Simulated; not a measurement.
# (10−10) slab of wurtzite AlP, 24.5 Å thick as cut, bare faces

PAW, plane waves, no spin–orbit coupling unless named; atoms relaxed with PBEsol, the curve by HSE06. The curve holds the local part of the PAW potentials, so its shape inside matter depends on the files.

```
CELL_PARAMETERS angstrom
0.00000 0.00000 6.33799
3.86167 0.00000 0.00000
0.00000 37.52489 0.00000
ATOMIC_POSITIONS crystal
Al 0.98443 0.99869 0.20063
Al 0.99266 0.49879 0.29180
Al 0.99478 0.99878 0.38121
Al 0.99511 0.49875 0.47036
Al 0.99532 0.99875 0.55944
Al 0.99576 0.49877 0.64839
Al 0.99720 0.99879 0.73693
Al 0.05776 0.49880 0.81234
Al 0.55774 0.49861 0.18787
Al 0.49718 0.99873 0.26327
Al 0.49576 0.49876 0.35180
Al 0.49527 0.99876 0.44076
Al 0.49513 0.49875 0.52983
Al 0.49477 0.99879 0.61899
Al 0.49271 0.49887 0.70840
Al 0.48444 0.99889 0.79957
P 0.36841 0.99862 0.20302
P 0.36883 0.49874 0.29244
P 0.36980 0.99876 0.38136
P 0.36998 0.49876 0.47042
P 0.37014 0.99875 0.55953
P 0.37035 0.49880 0.64874
P 0.37234 0.99887 0.73852
P 0.39315 0.49888 0.83230
P 0.89313 0.49869 0.16790
P 0.87232 0.99879 0.26169
P 0.87035 0.49878 0.35147
P 0.87009 0.99875 0.44066
P 0.87000 0.49874 0.52977
P 0.86980 0.99876 0.61883
P 0.86887 0.49879 0.70776
P 0.86844 0.99880 0.79718
```

Planar mean of the electrostatic potential energy along the normal, from the vacuum level:

```csv
z (Å),v (eV)
0.00,0.00
0.29,0.00
0.73,0.00
1.03,0.00
1.32,0.00
1.61,0.00
2.05,0.00
2.35,0.00
2.64,0.00
3.08,0.00
3.37,-0.01
3.66,-0.01
4.10,-0.05
4.40,-0.10
4.69,-0.24
4.98,-0.54
5.42,-1.81
5.72,-3.99
6.01,-6.91
6.45,-10.02
6.74,-10.55
7.04,-11.21
7.48,-12.92
7.77,-12.00
8.06,-9.00
8.36,-5.39
8.79,-3.57
9.09,-5.13
9.38,-8.25
9.82,-11.05
10.11,-11.56
10.41,-11.83
10.85,-11.43
11.14,-10.44
11.43,-8.13
11.73,-5.06
12.17,-3.59
12.46,-5.31
12.75,-8.37
13.19,-11.13
13.49,-11.71
13.78,-11.98
14.07,-11.64
14.51,-10.25
14.80,-7.81
15.10,-4.83
15.54,-3.67
15.83,-5.59
16.12,-8.62
16.56,-11.21
16.86,-11.77
17.15,-11.99
17.44,-11.60
17.88,-10.06
18.18,-7.51
18.47,-4.61
18.91,-3.76
19.20,-5.87
19.50,-8.88
19.94,-11.29
20.23,-11.82
20.52,-11.96
20.81,-11.54
21.25,-9.88
21.55,-7.21
21.84,-4.41
22.28,-3.87
22.57,-6.17
22.87,-9.14
23.31,-11.36
23.60,-11.85
23.89,-11.91
24.19,-11.48
24.63,-9.70
24.92,-6.91
25.21,-4.21
25.65,-3.98
25.94,-6.47
26.24,-9.41
26.53,-11.03
26.97,-11.79
27.26,-11.73
27.56,-11.38
28.00,-9.62
28.29,-6.74
28.58,-4.09
29.02,-4.15
29.32,-7.02
29.61,-10.62
29.90,-12.73
30.34,-11.94
30.64,-10.77
30.93,-10.41
31.37,-8.27
31.66,-5.54
31.95,-2.77
32.39,-0.83
32.69,-0.37
32.98,-0.16
33.27,-0.07
33.71,-0.02
34.01,-0.01
34.30,0.00
34.74,0.00
35.03,0.00
35.33,0.00
35.77,0.00
36.06,0.00
36.35,0.00
36.65,0.00
37.09,0.00
37.38,0.00
```

Question: How far below the vacuum level do the top filled and the lowest empty level lie, by each functional?

Answer: PBEsol: 5.69 and 3.96 eV (gap 1.72 eV, a 4×6×1 mesh); HSE06: 6.21 and 3.69 eV (gap 2.51 eV, a 3×4×1 mesh). Either level can be a surface state and not a band edge of the crystal.

Wall time of the runs with 32 atoms in the input: PBEsol relaxation, 13 s; HSE06 single point, 31 s. They ran on one NVIDIA GB300 GPU, with 8 threads of Arm Neoverse V2. Launch command: `dft run in.yaml --threads 8 --pin off --max-ram 118750MiB --runs-dir r --events-out ev --progress --plain --backend cuda --devices 0,`. Each time covers all that its run computed. The hosts were shared with other jobs. The program was a development build.
